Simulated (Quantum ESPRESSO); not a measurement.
# H on fcc sites of Ni(111), stepped through the coverage, part 6 of 10

Aim: how the results for H on fcc sites of Ni(111) change with the coverage.

Quantum ESPRESSO 7.5; plane-wave DFT, PBE, GBRV ultrasoft pseudopotentials.

So far. Step 6 (SCF with pw.x, 0 ML): Inside the slab this potential holds the local part of the pseudopotentials, which can be repulsive at the nuclei; only its value in the vacuum has a meaning of its own. Step 7 (Relaxation with pw.x, 0.1667 ML): The relaxation lowers the energy by 4 meV an atom. On the free atoms the largest force ends at 0.033 eV/Å.

### Step 8. Ground state, 0.1667 ML

Input file m1.esm.in:

```
&control
  prefix = 'm1.esm'
  outdir = './out'
  pseudo_dir = './pseudo'
  calculation = 'scf'
  tprnfor = .true.
/
&system
  ibrav = 0
  nat = 19
  ntyp = 2
  ecutwfc = 40
  ecutrho = 200
  occupations = 'smearing'
  smearing = 'mv'
  degauss = 0.02
  assume_isolated = 'esm'
  esm_bc = 'bc1'
  nspin = 2
  starting_magnetization(1) = 0.12
/
&electrons
  conv_thr = 1e-07
  mixing_beta = 0.25
  electron_maxstep = 160
  mixing_mode = 'local-TF'
  mixing_ndim = 12
/
ATOMIC_SPECIES
  Ni  58.6934  ni_pbe_v1.4.uspp.F.UPF
  H   1.0080  h_pbe_v1.4.uspp.F.UPF
CELL_PARAMETERS angstrom
  7.46185267399947 0.00000000000000 0.00000000000000
  2.48728422466649 4.30810264998692 0.00000000000000
  0.00000000000000 0.00000000000000 18.82603589454892
ATOMIC_POSITIONS crystal
  Ni  0.000000000000 0.000000000000 -0.131606639750
  Ni  0.000000000000 0.500000000000 -0.131606639750
  Ni  0.333333333300 0.000000000000 -0.131606639750
  Ni  0.333333333300 0.500000000000 -0.131606639750
  Ni  0.666666666700 0.000000000000 -0.131606639750
  Ni  0.666666666700 0.500000000000 -0.131606639750
  Ni  0.111111111100 0.166666666700 -0.023731616250
  Ni  0.111111111100 0.666666666700 -0.023731616250
  Ni  0.444444444500 0.166666666700 -0.023731616250
  Ni  0.444444444500 0.666666666700 -0.023731616250
  Ni  0.777777777800 0.166666666700 -0.023731616250
  Ni  0.777777777800 0.666666666700 -0.023731616250
  Ni  0.888003489700 0.832419029700 0.083474872250
  Ni  0.888011425200 0.335808407900 0.083529737050
  Ni  0.223563197900 0.832651784000 0.083741727650
  Ni  0.223927826700 0.332157018100 0.081967237150
  Ni  0.555677530400 0.833222452500 0.081813184350
  Ni  0.553976692500 0.334616133200 0.081992696050
  H   -0.000570508100 0.000734353700 0.131606639750
K_POINTS automatic
  4 5 1 0 0 0
```

On the command line:

```sh
> OMP_NUM_THREADS=1 mpirun -n 16 pw.x -nk 1 -in m1.esm.in > m1.esm.out
```

What it wrote:

```text
[banner, memory and clock lines left out]
Program PWSCF v.7.5 starts
[...]
number of electrons       =       325.00
     number of Kohn-Sham states=          196
     kinetic-energy cutoff     =      40.0000  Ry
     charge density cutoff     =     200.0000  Ry
[...]
number of k points=    11  Marzari-Vanderbilt smearing, width (Ry)=  0.0200
[...]
Dense  grid:   194871 G-vectors     FFT dimensions: (  64,  45, 162)
[...]
negative rho (up, down):  5.752E-03 4.469E-03
     Starting wfcs are  235 randomized atomic wfcs
[...]
negative rho (up, down):  5.499E-01 4.641E-01
[...]
estimated scf accuracy    <    1754.92346211 Ry
     total magnetization       =     4.68 Bohr mag/cell
     absolute magnetization    =     6.40 Bohr mag/cell
[...]
negative rho (up, down):  9.469E-01 6.917E-01
[...]
estimated scf accuracy    <     900.43057395 Ry
     total magnetization       =     6.52 Bohr mag/cell
     absolute magnetization    =     9.41 Bohr mag/cell
[...]
negative rho (up, down):  1.043E+00 7.062E-01
[...]
estimated scf accuracy    <     538.80843274 Ry
     total magnetization       =     7.72 Bohr mag/cell
     absolute magnetization    =     9.54 Bohr mag/cell
[...]
negative rho (up, down):  7.923E-01 5.396E-01
[...]
estimated scf accuracy    <      38.38321926 Ry
     total magnetization       =     7.05 Bohr mag/cell
     absolute magnetization    =     8.39 Bohr mag/cell
[...]
negative rho (up, down):  4.727E-01 3.409E-01
[...]
estimated scf accuracy    <      21.51248413 Ry
     total magnetization       =    10.26 Bohr mag/cell
     absolute magnetization    =    11.62 Bohr mag/cell
[...]
negative rho (up, down):  4.657E-01 3.363E-01
[...]
estimated scf accuracy    <      19.07724048 Ry
     total magnetization       =    13.79 Bohr mag/cell
     absolute magnetization    =    15.28 Bohr mag/cell
[...]
negative rho (up, down):  4.403E-01 3.207E-01
[...]
estimated scf accuracy    <      13.37888671 Ry
     total magnetization       =    13.25 Bohr mag/cell
     absolute magnetization    =    14.82 Bohr mag/cell
[...]
negative rho (up, down):  4.697E-01 3.401E-01
[...]
estimated scf accuracy    <       9.60515030 Ry
     total magnetization       =    12.98 Bohr mag/cell
     absolute magnetization    =    14.55 Bohr mag/cell
[...]
negative rho (up, down):  2.143E-01 1.792E-01
[...]
estimated scf accuracy    <       9.94030506 Ry
     total magnetization       =    13.41 Bohr mag/cell
     absolute magnetization    =    14.92 Bohr mag/cell
[...]
negative rho (up, down):  9.784E-02 1.143E-01
[...]
estimated scf accuracy    <       6.23994798 Ry
     total magnetization       =    12.29 Bohr mag/cell
     absolute magnetization    =    14.04 Bohr mag/cell
[...]
negative rho (up, down):  9.863E-02 1.227E-01
[...]
estimated scf accuracy    <       3.47785973 Ry
     total magnetization       =    12.38 Bohr mag/cell
     absolute magnetization    =    14.29 Bohr mag/cell
[...]
negative rho (up, down):  9.607E-02 1.193E-01
[...]
estimated scf accuracy    <       4.00626859 Ry
     total magnetization       =    12.28 Bohr mag/cell
     absolute magnetization    =    14.21 Bohr mag/cell
[...]
negative rho (up, down):  1.178E-03 1.453E-03
[...]
estimated scf accuracy    <       0.00016051 Ry
     total magnetization       =    12.72 Bohr mag/cell
     absolute magnetization    =    14.69 Bohr mag/cell
[...]
negative rho (up, down):  1.178E-03 1.387E-03
[...]
estimated scf accuracy    <       0.00001613 Ry
     total magnetization       =    12.72 Bohr mag/cell
     absolute magnetization    =    14.69 Bohr mag/cell
[...]
negative rho (up, down):  1.256E-03 1.467E-03
[...]
estimated scf accuracy    <       0.00001328 Ry
     total magnetization       =    12.72 Bohr mag/cell
     absolute magnetization    =    14.69 Bohr mag/cell
[...]
negative rho (up, down):  1.276E-03 1.511E-03
[...]
estimated scf accuracy    <       0.00000295 Ry
     total magnetization       =    12.72 Bohr mag/cell
     absolute magnetization    =    14.69 Bohr mag/cell
[...]
negative rho (up, down):  1.258E-03 1.536E-03
[...]
estimated scf accuracy    <       0.00000507 Ry
     total magnetization       =    12.72 Bohr mag/cell
     absolute magnetization    =    14.69 Bohr mag/cell
[...]
negative rho (up, down):  1.236E-03 1.533E-03
[...]
estimated scf accuracy    <       0.00000057 Ry
     total magnetization       =    12.72 Bohr mag/cell
     absolute magnetization    =    14.69 Bohr mag/cell
[...]
negative rho (up, down):  1.247E-03 1.530E-03
[...]
estimated scf accuracy    <       0.00000047 Ry
     total magnetization       =    12.72 Bohr mag/cell
     absolute magnetization    =    14.69 Bohr mag/cell
[...]
negative rho (up, down):  1.248E-03 1.531E-03
[...]
estimated scf accuracy    <       0.00000018 Ry
     total magnetization       =    12.72 Bohr mag/cell
     absolute magnetization    =    14.69 Bohr mag/cell
[...]
negative rho (up, down):  1.233E-03 1.534E-03
[...]
estimated scf accuracy    <       0.00000011 Ry
     total magnetization       =    12.72 Bohr mag/cell
     absolute magnetization    =    14.69 Bohr mag/cell
[...]
negative rho (up, down):  1.257E-03 1.580E-03
[...]
the Fermi energy is    -5.0349 ev
!    total energy              =   -6179.63186950 Ry
     estimated scf accuracy    <       0.00000006 Ry
     smearing contrib. (-TS)   =      -0.00448241 Ry
     internal energy E=F+TS    =   -6179.62738709 Ry
[...]
one-electron contribution =   38874.29425150 Ry
     hartree contribution      =  -19499.58418588 Ry
     xc contribution           =    -640.14764898 Ry
     ewald contribution        =  -24914.18980374 Ry
     total magnetization       =    12.72 Bohr mag/cell
     absolute magnetization    =    14.69 Bohr mag/cell
     convergence has been achieved in  51 iterations
     negative rho (up, down):  1.257E-03 1.580E-03
[...]
Total force =     0.025323     Total SCF correction =     0.002013
[...]
```

Elapsed: 23 min, on 16 MPI ranks of Arm Neoverse V2, shared host; peak memory 3 GiB; 6.1 h of CPU time.

This step gave:

```
free energy                                                    : -84078.1748 eV
Fermi energy                                                   : -5.035 eV
vacuum line at the lower end of the cell, over the Fermi level : 5.023 eV
vacuum line at the upper end of the cell, over the Fermi level : 5.047 eV
```

Inside the slab this potential holds the local part of the pseudopotentials, which can be repulsive at the nuclei; only its value in the vacuum has a meaning of its own.

(Part 6 of 10 ends here.)

[Logs are printed without paths, hosts, clocks, repeated set-up lines and the standing remarks that a program may print on its own settings, such as how far it seeks lower states.]

[Hosts, paths, dates, database ids (printed as entryN), source tags and the programs' standing remarks are cut or masked in the printed files.]

[Maps of the electrostatic potential energy from the unnamed code leave out the sawtooth potential of an applied field or a dipole correction, so their vacuum need not be flat; planar profiles and work functions include it.]
